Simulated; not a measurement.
Al3Ru2 under compression: one row to predict

The structure comes from a proposed guess, relaxed at this level; another structure or a mixture of phases may lie lower.

Level of theory: DFT PBE, scalar-relativistic, plane waves, PAW. Cutoff 420 eV, Γ-centred 14×14×14 mesh (5-atom cell), Gaussian smearing of 0.10 eV, no spin polarisation.

```xyz
5
Lattice="-1.5501 1.5501 7.1845 1.5501 -1.5501 7.1845 1.5501 1.5501 -7.1845" Properties=species:S:1:pos:R:3 pbc="T T T"
Al    0.0000    0.0000    2.7877
Al    0.0000    0.0000   11.5813
Al    0.0000    0.0000    0.0000
Ru    0.0000    0.0000    8.7057
Ru    0.0000    0.0000    5.6633
```

The cell was set to several volumes, with shape and atoms relaxed at each where symmetry leaves them free. Pressure is positive in compression, and energies count from the lowest row. No row has a gap on its mesh.

| row | V (Å³/atom) | P (GPa) | ΔE (meV/atom) |
| --- | --- | --- | --- |
| 1 | 12.153 | 30.21 | 139.2 |
| 2 | 12.567 | ? | ? |
| 3 | 12.982 | 12.65 | 30.9 |
| 4 | 13.396 | 5.81 | 7.3 |
| 5 | 13.810 | 0.01 | 0.0 |
| 6 | 14.225 | -4.89 | 6.5 |
| 7 | 14.639 | -9.02 | 24.7 |
| 8 | 15.191 | -13.45 | 63.8 |

Question: Find B = −V·ΔP/ΔV from rows 4 and 6 and from rows 1 and 3, and from the two its slope B′ and its value B0 at zero pressure.

Answer: Rows 4 and 6 give −(13.396 + 14.225)/2 × (-4.89 − (5.81))/(14.225 − 13.396) = 178.3 GPa at a mean pressure of 0.46 GPa. Rows 1 and 3 give −(12.153 + 12.982)/2 × (12.65 − (30.21))/(12.982 − 12.153) = 266.2 GPa at a mean pressure of 21.43 GPa. So B′ = (266.2 − 178.3)/(21.43 − (0.46)) = 4.19 and B0 = 178.3 − 4.19 × (0.46) = 176.4 GPa. A third-order Birch–Murnaghan fit to all the energies gives B0 = 176.8 GPa and B′ = 4.5.

Question: Estimate the pressure and energy of row 2.

Answer: From row 5, V0 = 13.810 × (1 + (0.01)/176.4) = 13.811 Å³/atom. Murnaghan's form P = (B0/B′)·[(V0/V)^B′ − 1] gives (176.4/4.19) × [(13.811/12.567)^4.19 − 1] = 20.42 GPa; the computed pressure is 20.71 GPa, so the estimate is off by -0.29 GPa. The work of compression from row 3, with the mean of the two pressures, gives ΔE = 30.9 + (20.42 + 12.65)/2 × (12.982 − 12.567)/160.2 × 1000 = 73.7 meV/atom (1 eV/Å³ = 160.2 GPa); the computed value is 73.8 meV/atom.

All volumes keep the k mesh of the relaxed cell. A later test with randomly moved atoms came back to the same energy, though modes that don't fit the test's cell weren't probed.

Wall times with 5 atoms in the input, where recorded: PBE cell relaxation (2 runs), 19 to 99 s each; PBE fixed-volume relaxation (7 runs), 54 to 91 s each. They ran on one thread of Intel Xeon Platinum 8488C (Sapphire Rapids). Launch command: `dft run input.yaml --threads 1 --pin off --max-ram 2560MiB --backend cpu --events-out ev --progress --plain --runs-dir out`. The times give a sense of scale, and aren't a controlled comparison. The hosts were shared, and the program was a development build.
